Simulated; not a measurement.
**CuSe (WC type): one cell, many starting occupations (series 2)**

Aim: start the open shells of CuSe (WC type) from different occupation matrices at one fixed cell, and see in which states the SCF ends. Cell and atoms stay fixed. The cell was built by placing the elements on the sites of a structure type; the runs don't test whether it is the stable form.

Method: DFT PBE+U (U = 5 eV, J = 0.9 eV on Cu d), plane waves, PAW.

### 1 The structure to begin with

Symmetry: P-6m2, No. 187, hexagonal system. The conventional cell has a = 3.609 Å, b = 3.609 Å, c = 3.522 Å, α = 90.00°, β = 90.00°, γ = 120.00°. Cu (site symmetry -6m2) is surrounded by 6 Se at 2.73 Å. Se (site symmetry -6m2) is surrounded by 6 Cu at 2.73 Å.

Structure file:

```cif
data_structure
_symmetry_space_group_name_H-M 'P 1'
_symmetry_Int_Tables_number 1
_cell_length_a 3.6087
_cell_length_b 3.6087
_cell_length_c 3.5219
_cell_angle_alpha 90.000
_cell_angle_beta 90.000
_cell_angle_gamma 120.000
_cell_volume 39.72
loop_
_atom_site_label
_atom_site_type_symbol
_atom_site_fract_x
_atom_site_fract_y
_atom_site_fract_z
_atom_site_occupancy
Cu1 Cu 0.00000 0.00000 0.00000 1
Se1 Se 0.66667 0.33333 0.50000 1
```

Magnetic order typed: ferromagnetic.

The runs: random orbitals: single harmonics, second filling; random orbitals: fully mixed, first filling; random orbitals: single harmonics, first filling; random orbitals: fully mixed, one electron fewer; random orbitals: drawn by pairs, first filling.

An earlier series on this cell reached its lowest free state from «random orbitals: single harmonics, first filling», perhaps among other starts (it ended with site moments under 0.05 μB).

### 2 Random orbitals: single harmonics, second filling

input.yaml

```yaml
crystal:
  lattice:
    - [3.60865777, 0.0, 0.0]
    - [-1.80432888, 3.1251893, 0.0]
    - [0.0, 0.0, 3.52187119]
  atoms:
    - { symbol: Cu, position: [0.0, 0.0, 0.0], spin: 1.0 }
    - { symbol: Se, position: [0.6666666667, 0.3333333333, 0.5] }
basis:
  ecutwfc: 420
  ecutrho_ratio: 4
kpoints:
  mp_grid: { grid: [6, 6, 5] }
hamiltonian:
  xc: pbe
  hubbard:
    sites:
      - { site: 0, l: d, u: 5.0, j: 0.9, starting_ns: [{ spin: up, occupation_matrix: s0up }, { spin: down, occupation_matrix: s0down }] }
    occupation_matrices:
      s0up:
        matrix:
          - [0.97, 0.0, 0.0, 0.0, 0.0]
          - [0.0, 0.97, 0.0, 0.0, 0.0]
          - [0.0, 0.0, 0.97, 0.0, 0.0]
          - [0.0, 0.0, 0.0, 0.97, 0.0]
          - [0.0, 0.0, 0.0, 0.0, 0.97]
      s0down:
        matrix:
          - [0.97, 0.0, 0.0, 0.0, 0.0]
          - [0.0, 0.97, 0.0, 0.0, 0.0]
          - [0.0, 0.0, 0.97, 0.0, 0.0]
          - [0.0, 0.0, 0.0, 0.97, 0.0]
          - [0.0, 0.0, 0.0, 0.0, 0.02]
    ns_hold: until_converged
scf:
  occupations: { method: gaussian, width: 0.05 }
  lower_state_search: "off"
  max_iter: 150
output:
  forces: true
  stress: true
  eigenvalues: true
  populations: true
  hubbard: { sites: [{ site: 0, l: d }] }
magnetization:
  spin_polarized: true
```

The typed matrices put 0.97 on the chosen orbitals and 0.02 on the others, and are held until the SCF converges, then released.

Run with:

```bash
$ dft run input.yaml --threads 2 --pin off --max-ram 3072MiB --backend cpu --events-out ev --progress --plain --runs-dir out
```

Output (excerpt; [...] marks lines left out):

```text
Warning: crystal.symmetry: narrowed to the stabiliser of the occupation matrices — unitary ops 12 → 4; lowered by the specified shell (site 0, l: d); largest admitted image defect 3.0e-9, smallest excluded 7.1e-1 — at a splitting's scale: the group the occupation matrices' own texture admits
Warning: RAYON_NUM_THREADS=2 ignored (pool sized by the plan → 2); use --threads N
Cu: projections on atomic orbitals take those of the free atom [Ne] 3s2 3p6 3d10 4s1, of charge +0.00 (hamiltonian.pseudopotentials.projection_atoms); the dataset's partial waves leave at most 2.0e-6 of an orbital's norm unspanned inside its sphere
Se: projections on atomic orbitals take those of the free atom [Ar] 3d10 4s2 4p4, of charge +0.00 (hamiltonian.pseudopotentials.projection_atoms); the dataset's partial waves leave at most 2.3e-6 of an orbital's norm unspanned inside its sphere
[...]
Pseudopotentials: kind: paw
Pseudopotential: Cu, paw, valence charge 19, recommended cutoff 420 eV (normal), Cu.paw
Pseudopotential: Se, paw, valence charge 16, recommended cutoff 420 eV (normal), Se.paw
Functional definition: PBE
[...]
Crystal: 2 atoms, lattice volume = 39.719 Å³
Basis set: ecut = 420 eV, 767 PW (Γ), exchange–correlation on 50×50×48 points (8 copies of the dense FFT grid, shifted against one another)
Bands: 22, of which v1, the nominal top of the filled ones, is band 18 counted from 1 (17 counted from 0)
Symmetry: 4 space group operations
k-points: 39 of 180 (time reversal used)
[...]
Starting moments: Σ|m| = 1 μB on 1 of 2 sites
[...]
SCF iter   1: F=—  HF=-12093.738910 eV  |F-HF|=—  |Δ(HF+E_count)|=         —  Δρ=1.04e-1 (↑8.65e-2 ↓1.04e-1)  dr2=1.22e1  dr2_m=2.42e-1  M=1.008 μB ∫|m|=1.040 μB  β_m=1.00  ethr=3.10e-3  ⟨swp⟩=5.4  Hψ=7130  notcnv=0
[...]
WARN: the starting moments were not kept: the SCF closed with an absolute magnetisation of 5.2e-6 μB, where they sum to 1 μB in size (1 site). That is at most 0.1 of that sum. Measured as dr2_m measures the in/out step, that magnetisation stands 4.8e-12 eV from none, at or under the [...]
WARN: hamiltonian.hubbard: on 1 of 2 specified blocks the occupation matrix of this SCF's result fails the test of the specified filling. At site 0 ↓ (sites count from 0 in the list of atoms of the cell that this SCF solves) the least filled combination of the orbitals specified full has [...]
E sigma→0 (E₀):  -12093.475576 eV
Entropy (-TS):   -0.001184 eV (-0.592 meV/atom)
Fermi energy:    9.372308 eV
[...]
--- DFT+U+J on-site energies (Liechtenstein; fll double counting; per corrected site; eV) ---
  site 0 (l=d): U=5.0000  J=0.9000  Tr N=9.8316  E_int=200.084463  E_dc=199.748186  E_U=0.336277
--- Specified on-site occupations, and those of the state reported ---
  electrons in the specified blocks: 8.7500 specified, 9.8316 found
  site 0 (l=d) ↓: largest change of an orbital's occupation 0.9717; electrons 3.9000 specified, 4.9158 found; spectral distance 0.9484
  site 0 (l=d) ↑: largest change of an orbital's occupation 0.0275; electrons 4.8500 specified, 4.9158 found; spectral distance 0.0413
--- Forces (eV/Å), atoms counted from 1 ---
  atom   1  Cu     0.00000000     0.00000104     0.00000000
  atom   2  Se     0.00000000     0.00000006     0.00000000
[...]
--- Stress (GPa, compression-positive) ---
       -5.089594       0.000000       0.000000
        0.000000      -5.089595       0.000000
        0.000000       0.000000     -10.591154
  P = ⅓ Tr σ = -6.9234 GPa (-69.234 kbar)
--- Band table (eV; the first three rows and the last of 78) ---
[... band rows left out ...]
[...]
Occupation matrices written to <dir>
--- Löwdin populations: 2 sites ---
  site symbol       q [e]    m [muB]
     0     Cu     18.4294    -0.0000
     1     Se     16.4506    -0.0000
  spilling = 0.003430 (of n_electrons = 35.000000)
--- Occupation matrices: 1 shell (run DFT+U table (all-electron-ortho-atomic); ε = 6.61e-5) ---
  Cu0 d_3D: site group D3h (-6m2)
  Cu0 d_3D up     Tr n = 4.9158  λ = 0.968 0.968 0.992 0.992 0.997  [2× xz 0.50 E''(1.00) | 2× x2-y2 0.50 E'(1.00) | z2 1.00 A1'(1.00)]
  Cu0 d_3D dn     Tr n = 4.9158  λ = 0.968 0.968 0.992 0.992 0.997  [2× xz 0.50 E''(1.00) | 2× x2-y2 0.50 E'(1.00) | z2 1.00 A1'(1.00)]
  specified occupation → Cu0 d_3D up: matrix, ‖Δ‖_F = 0.0413, Tr Δ = -0.0658, displaced = 0.0379, d_λ = 0.0413; orbital distance = 0.0000
  specified occupation → Cu0 d_3D dn: matrix, ‖Δ‖_F = 0.9723, Tr Δ = -1.0158, displaced = 0.5129, d_λ = 0.9484; orbital distance = 1.2247
  Tr n, λ and their labels are of the run-group-symmetrised matrices; stabiliser: 24 of 24 elements of G0×{1,Θ} (closed), max defect 3.1e-7 at τ = 1.4e-5
```

Run time: 35 s. Hardware: 2 threads of Arm Neoverse N1, shared host; peak memory 0.38 GiB.

End state: no gap, pressure -6.9 GPa, no moment over 0.05 μB in any sphere, largest force component 0.00 eV/Å, 4 symmetry operations imposed. The program reports that the typed filling wasn't kept.

The shells' filling, with natural orbitals sorted by occupation:

```tsv
shell	channel	electrons	over 0.8	0.2 to 0.8	under 0.2
Cu 3d (atom 1)	up	4.92	5	0	0
Cu 3d (atom 1)	down	4.92	5	0	0
```

### 3 Random orbitals: fully mixed, first filling

Changes to input.yaml since step 2:

```diff
@@ -28,8 +28,8 @@
         matrix:
-          - [0.97, 0.0, 0.0, 0.0, 0.0]
-          - [0.0, 0.97, 0.0, 0.0, 0.0]
-          - [0.0, 0.0, 0.97, 0.0, 0.0]
-          - [0.0, 0.0, 0.0, 0.97, 0.0]
-          - [0.0, 0.0, 0.0, 0.0, 0.02]
-    ns_hold: until_converged
+          - [0.95139, -0.1223, 0.0319, -0.01595, -0.03323]
+          - [-0.1223, 0.16632, 0.20966, -0.10483, -0.21839]
+          - [0.0319, 0.20966, 0.91531, 0.02735, 0.05697]
+          - [-0.01595, -0.10483, 0.02735, 0.95633, -0.02849]
+          - [-0.03323, -0.21839, 0.05697, -0.02849, 0.91065]
+    ns_hold: { iters: 12 }
 scf:
```

The typed matrices put 0.97 on the chosen orbitals and 0.02 on the others, and are held for 12 cycles.

Run with:

```bash
$ dft run input.yaml --threads 2 --pin off --max-ram 3072MiB --backend cpu --events-out ev --progress --plain --runs-dir out
```

Output (excerpt; [...] marks lines left out):

```text
Warning: crystal.symmetry: narrowed to the stabiliser of the occupation matrices — unitary ops 12 → 1; lowered by the specified shell (site 0, l: d); largest admitted image defect 4.4e-16, smallest excluded 3.8e-1 — at a splitting's scale: the group the occupation matrices' own texture admits
Warning: RAYON_NUM_THREADS=2 ignored (pool sized by the plan → 2); use --threads N
Cu: projections on atomic orbitals take those of the free atom [Ne] 3s2 3p6 3d10 4s1, of charge +0.00 (hamiltonian.pseudopotentials.projection_atoms); the dataset's partial waves leave at most 2.0e-6 of an orbital's norm unspanned inside its sphere
Se: projections on atomic orbitals take those of the free atom [Ar] 3d10 4s2 4p4, of charge +0.00 (hamiltonian.pseudopotentials.projection_atoms); the dataset's partial waves leave at most 2.3e-6 of an orbital's norm unspanned inside its sphere
[...]
Pseudopotentials: kind: paw
Pseudopotential: Cu, paw, valence charge 19, recommended cutoff 420 eV (normal), Cu.paw
Pseudopotential: Se, paw, valence charge 16, recommended cutoff 420 eV (normal), Se.paw
Functional definition: PBE
[...]
Crystal: 2 atoms, lattice volume = 39.719 Å³
Basis set: ecut = 420 eV, 767 PW (Γ), exchange–correlation on 50×50×48 points (8 copies of the dense FFT grid, shifted against one another)
[...]
WARN: the starting moments were not kept: the SCF closed with an absolute magnetisation of 3.8e-6 μB, where they sum to 1 μB in size (1 site). That is at most 0.1 of that sum. Measured as dr2_m measures the in/out step, that magnetisation stands 4.1e-12 eV from none, at or under the [...]
WARN: hamiltonian.hubbard: on 1 of 2 specified blocks the occupation matrix of this SCF's result fails the test of the specified filling. At site 0 ↓ (sites count from 0 in the list of atoms of the cell that this SCF solves) the least filled combination of the orbitals specified full has [...]
--- Forces (eV/Å), atoms counted from 1 ---
  atom   1  Cu    -0.00000013     0.00000015    -0.00000043
  atom   2  Se    -0.00000003    -0.00000000     0.00000021
[...]
--- Stress (GPa, compression-positive) ---
       -5.089638      -0.000000      -0.000000
       -0.000000      -5.089638      -0.000000
       -0.000000      -0.000000     -10.591190
  P = ⅓ Tr σ = -6.9235 GPa (-69.235 kbar)
--- Band table (eV; the first three rows and the last of 184) ---
[... band rows left out ...]
[...]
Occupation matrices written to <dir>
--- Löwdin populations: 2 sites ---
  site symbol       q [e]    m [muB]
     0     Cu     18.4294    -0.0000
     1     Se     16.4506    -0.0000
  spilling = 0.003430 (of n_electrons = 35.000000)
--- Occupation matrices: 1 shell (run DFT+U table (all-electron-ortho-atomic); ε = 5.38e-5) ---
  Cu0 d_3D: site group D3h (-6m2)
  Cu0 d_3D up     Tr n = 4.9158  λ = 0.968 0.968 0.992 0.992 0.997  [2× xz 0.50 E''(1.00) | 2× x2-y2 0.50 E'(1.00) | z2 1.00 A1'(1.00)]
  Cu0 d_3D dn     Tr n = 4.9158  λ = 0.968 0.968 0.992 0.992 0.997  [2× xz 0.50 E''(1.00) | 2× x2-y2 0.50 E'(1.00) | z2 1.00 A1'(1.00)]
  specified occupation → Cu0 d_3D up: matrix, ‖Δ‖_F = 0.0413, Tr Δ = -0.0658, displaced = 0.0379, d_λ = 0.0413; orbital distance = 0.0000
  specified occupation → Cu0 d_3D dn: matrix, ‖Δ‖_F = 0.9509, Tr Δ = -1.0158, displaced = 0.5104, d_λ = 0.9484; orbital distance = 0.7723
  Tr n, λ and their labels are of the run-group-symmetrised matrices; stabiliser: 24 of 24 elements of G0×{1,Θ} (closed), max defect 3.4e-7 at τ = 1.1e-5
```

Wall time 54 s (2 threads of Arm Neoverse N1, shared host); peak memory 0.46 GiB.

End state: no gap, pressure -6.9 GPa, no moment over 0.05 μB in any sphere, largest force component 0.00 eV/Å, 1 symmetry operation imposed. The program reports that the typed filling wasn't kept.

The shells' filling, with natural orbitals sorted by occupation:

```tsv
shell	channel	electrons	over 0.8	0.2 to 0.8	under 0.2
Cu 3d (atom 1)	up	4.92	5	0	0
Cu 3d (atom 1)	down	4.92	5	0	0
```

### 4 Random orbitals: single harmonics, first filling

Changes to input.yaml since step 3:

```diff
@@ -28,7 +28,7 @@
         matrix:
-          - [0.95139, -0.1223, 0.0319, -0.01595, -0.03323]
-          - [-0.1223, 0.16632, 0.20966, -0.10483, -0.21839]
-          - [0.0319, 0.20966, 0.91531, 0.02735, 0.05697]
-          - [-0.01595, -0.10483, 0.02735, 0.95633, -0.02849]
-          - [-0.03323, -0.21839, 0.05697, -0.02849, 0.91065]
+          - [0.97, 0.0, 0.0, 0.0, 0.0]
+          - [0.0, 0.97, 0.0, 0.0, 0.0]
+          - [0.0, 0.0, 0.02, 0.0, 0.0]
+          - [0.0, 0.0, 0.0, 0.97, 0.0]
+          - [0.0, 0.0, 0.0, 0.0, 0.97]
     ns_hold: { iters: 12 }
```

The typed matrices put 0.97 on the chosen orbitals and 0.02 on the others, and are held for 12 cycles.

Run with:

```bash
$ dft run input.yaml --threads 2 --pin off --max-ram 3072MiB --backend cpu --events-out ev --progress --plain --runs-dir out
```

Output (excerpt; [...] marks lines left out):

```text
Warning: crystal.symmetry: narrowed to the stabiliser of the occupation matrices — unitary ops 12 → 4; lowered by the specified shell (site 0, l: d); largest admitted image defect 1.5e-9, smallest excluded 7.1e-1 — at a splitting's scale: the group the occupation matrices' own texture admits
Warning: RAYON_NUM_THREADS=2 ignored (pool sized by the plan → 2); use --threads N
Cu: projections on atomic orbitals take those of the free atom [Ne] 3s2 3p6 3d10 4s1, of charge +0.00 (hamiltonian.pseudopotentials.projection_atoms); the dataset's partial waves leave at most 2.0e-6 of an orbital's norm unspanned inside its sphere
Se: projections on atomic orbitals take those of the free atom [Ar] 3d10 4s2 4p4, of charge +0.00 (hamiltonian.pseudopotentials.projection_atoms); the dataset's partial waves leave at most 2.3e-6 of an orbital's norm unspanned inside its sphere
[...]
Pseudopotentials: kind: paw
Pseudopotential: Cu, paw, valence charge 19, recommended cutoff 420 eV (normal), Cu.paw
Pseudopotential: Se, paw, valence charge 16, recommended cutoff 420 eV (normal), Se.paw
Functional definition: PBE
[...]
Crystal: 2 atoms, lattice volume = 39.719 Å³
Basis set: ecut = 420 eV, 767 PW (Γ), exchange–correlation on 50×50×48 points (8 copies of the dense FFT grid, shifted against one another)
[...]
WARN: the starting moments were not kept: the SCF closed with an absolute magnetisation of 9.5e-6 μB, where they sum to 1 μB in size (1 site). That is at most 0.1 of that sum. Measured as dr2_m measures the in/out step, that magnetisation stands 2.6e-11 eV from none, at or under the [...]
WARN: hamiltonian.hubbard: on 1 of 2 specified blocks the occupation matrix of this SCF's result fails the test of the specified filling. At site 0 ↓ (sites count from 0 in the list of atoms of the cell that this SCF solves) the least filled combination of the orbitals specified full has [...]
--- Forces (eV/Å), atoms counted from 1 ---
  atom   1  Cu    -0.00000000    -0.00000072     0.00000000
  atom   2  Se    -0.00000000    -0.00000009     0.00000000
[...]
--- Stress (GPa, compression-positive) ---
       -5.089637      -0.000000       0.000000
       -0.000000      -5.089639       0.000000
        0.000000       0.000000     -10.591199
  P = ⅓ Tr σ = -6.9235 GPa (-69.235 kbar)
--- Band table (eV; the first three rows and the last of 78) ---
[... band rows left out ...]
[...]
Occupation matrices written to <dir>
--- Löwdin populations: 2 sites ---
  site symbol       q [e]    m [muB]
     0     Cu     18.4294     0.0000
     1     Se     16.4506     0.0000
  spilling = 0.003430 (of n_electrons = 35.000000)
--- Occupation matrices: 1 shell (run DFT+U table (all-electron-ortho-atomic); ε = 1.32e-4) ---
  Cu0 d_3D: site group D3h (-6m2)
  Cu0 d_3D up     Tr n = 4.9158  λ = 0.968 0.968 0.992 0.992 0.997  [2× xz 0.50 E''(1.00) | 2× x2-y2 0.50 E'(1.00) | z2 1.00 A1'(1.00)]
  Cu0 d_3D dn     Tr n = 4.9158  λ = 0.968 0.968 0.992 0.992 0.997  [2× xz 0.50 E''(1.00) | 2× x2-y2 0.50 E'(1.00) | z2 1.00 A1'(1.00)]
  specified occupation → Cu0 d_3D up: matrix, ‖Δ‖_F = 0.0413, Tr Δ = -0.0658, displaced = 0.0379, d_λ = 0.0413; orbital distance = 0.0000
  specified occupation → Cu0 d_3D dn: matrix, ‖Δ‖_F = 0.9484, Tr Δ = -1.0158, displaced = 0.5104, d_λ = 0.9484; orbital distance = 0.7071
  Tr n, λ and their labels are of the run-group-symmetrised matrices; stabiliser: 24 of 24 elements of G0×{1,Θ} (closed), max defect 7.9e-7 at τ = 2.8e-5
```

Run time: 26 s. Hardware: 2 threads of Arm Neoverse N1, shared host; peak memory 0.38 GiB.

It ends with no gap, pressure -6.9 GPa, no moment over 0.05 μB in any sphere, largest force component 0.00 eV/Å, 4 symmetry operations imposed. The program reports that the typed filling wasn't kept.

How the shells are filled (orbitals counted by the eigenvalues of the occupation matrices):

```tsv
shell	channel	electrons	over 0.8	0.2 to 0.8	under 0.2
Cu 3d (atom 1)	up	4.92	5	0	0
Cu 3d (atom 1)	down	4.92	5	0	0
```

(Continued in part 2 of 2.)
